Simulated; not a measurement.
Theory: DFT PBE, scalar-relativistic, plane waves, PAW. All cells share a 420 eV cutoff and Γ-centred k meshes spaced at most about 0.3 Å⁻¹ (about 0.25 or finer for metals, 2π included). No spin polarisation.

All energies are static (0 K, no zero-point motion).

Question: Order these relaxed structures of Ga₂P₃ by energy, lowest first, with the energy over the lowest of them.
A.

```
Ga P
1.0
     2.63915    1.52372    8.68332
    -2.63915    1.52372    8.68332
     0.00000   -3.04743    8.68332
Ga P
4 6
Direct
  0.34599 0.34599 0.34599
  0.15401 0.15401 0.15401
  0.84599 0.84599 0.84599
  0.65401 0.65401 0.65401
  0.75000 0.50366 0.99634
  0.99634 0.75000 0.50366
  0.50366 0.99634 0.75000
  0.49634 0.00366 0.25000
  0.00366 0.25000 0.49634
  0.25000 0.49634 0.00366
```

B.

```
Ga P
1.0
     5.89220    0.00000    0.00000
     0.00000    5.89220    0.00000
     0.00000    0.00000    5.89220
Ga P
4 6
Direct
  0.25000 0.25000 0.25000
  0.25000 0.75000 0.75000
  0.75000 0.75000 0.25000
  0.75000 0.25000 0.75000
  0.00000 0.50000 0.50000
  0.00000 0.50000 0.00000
  0.50000 0.00000 0.50000
  0.00000 0.00000 0.50000
  0.50000 0.00000 0.00000
  0.50000 0.50000 0.00000
```

C.

```
Ga P
1.0
     3.87106    0.00000    0.00000
    -1.93553    3.35244    0.00000
     0.00000    0.00000    8.09823
Ga P
2 3
Direct
  0.33333 0.66667 0.15475
  0.66667 0.33333 0.84525
  0.00000 0.00000 0.00000
  0.33333 0.66667 0.46244
  0.66667 0.33333 0.53756
```

D.

```
Ga P
1.0
     1.80822    1.04398    7.68368
    -1.80822    1.04398    7.68368
     0.00000   -2.08796    7.68368
Ga P
2 3
Cartesian
  0.0000 0.0000 9.0792
  0.0000 0.0000 13.9718
  0.0000 0.0000 0.0000
  0.0000 0.0000 4.4294
  0.0000 0.0000 18.6216
```

Answer: D (0 meV/atom), C (109 meV/atom), A (218 meV/atom), B (294 meV/atom). Forms: D tetradymite type, R-3m; C P-3m1; A R-3c; B Pn-3m. Counting P atoms around Ga (those within 1.25 times the shortest such distance or 1.15 times the sum of covalent radii, 1.27 where that leaves under three; a plus sign parts nearer from farther groups; the shortest distance is added where it exceeds 1.18 times the sum of covalent radii): D has Ga 3+3; C has Ga 4; A has Ga 6 from 2.7 Å; B has Ga 6. D holds P–P nets (shortest 2.40 Å); C holds P–P nets (shortest 2.32 Å); A holds P–P units of three or more atoms (shortest 2.25 Å) (bonds between like non-metal atoms; other contacts aren't counted). All come from invented guesses.

In R-3m, P-3m1 an odd number of electrons in the primitive cell allows no gap without spin; a larger cell or a magnetic state could open one. Cells relaxed within their symmetry can be saddle points. Some candidate types were left out of the draw beforehand, so a known form may be missing.
